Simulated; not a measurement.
AgTaO3 (cubic perovskite), relaxed with r2SCAN in a plane-wave code: the symmetry is Pm-3m (No. 221, cubic); conventional cell a = 3.958 Å, 12.40 Å³ an atom. Ag is surrounded by 12 O at 2.80 Å; Ta is surrounded by 6 O at 1.98 Å; O is surrounded by 2 Ta at 1.98 Å and 4 Ag at 2.80 Å. The cell was then strained (x, y and z are the cube axes), with the atoms relaxed again; stress is positive in compression. All values are calculated for a non-magnetic cell, which may be hypothetical.

- Uniaxial -2.0 % along x, other directions held: r2SCAN's stress changes by +10.35 GPa along the strain and +2.25 GPa across it.
- Isotropic -0.5 % on every length: the pressure changes by +3.52 GPa, and the HSE06 gap (M → Γ) goes from 3.447 to 3.477 eV.

**Estimate C₁₁, C₁₂ and the bulk modulus from the uniaxial step.** With compression positive, C₁₁ ≈ −Δσ∥/ε = (-10.35)/(-0.0200) = 518 GPa and C₁₂ ≈ (-2.25)/(-0.0200) = 112 GPa; B = (C₁₁ + 2C₁₂)/3 = 248 GPa. A one-sided step carries third-order terms: it reads high by some per cent.

**What bulk modulus does the isotropic step give?** Δ ln V = 3 ln(0.9950) = -0.0150, so B ≈ −ΔP/Δ ln V = 234 GPa, against 248 GPa from C₁₁ and C₁₂; one-sided steps of finite size carry third-order terms.

**Give the volume deformation potential of that gap and its pressure coefficient.** a_V = ΔE_g/Δ ln V = (+0.030)/(-0.0150) = -1.99 eV; dE_g/dP = −a_V/B = +9 meV/GPa, with HSE06's gap and r2SCAN's modulus.

Spin-orbit coupling is left out, which matters wherever the heavy atoms make up the band edges.

Where an edge lies off the special points, it is a point of the mesh or the k point where a search put PBE's edge or least direct gap, reused for the other functionals, whose own edges may lie a little apart.

The meshes of the hybrids are coarse, so their gaps aren't converged to the digits shown.

Wall times with 5 atoms in the input: r2SCAN single point (3 runs), 3.2 to 6 s each; HSE06 single point (2 runs), 40 s each. They ran on 2 threads (processor not recorded). Launch command: `dft run input.yaml --threads 2 --pin off --max-ram 2211MiB --backend cpu --events-out ev --progress --plain --runs-dir out`. The times give a sense of scale, and aren't a controlled comparison. The program was a development build.
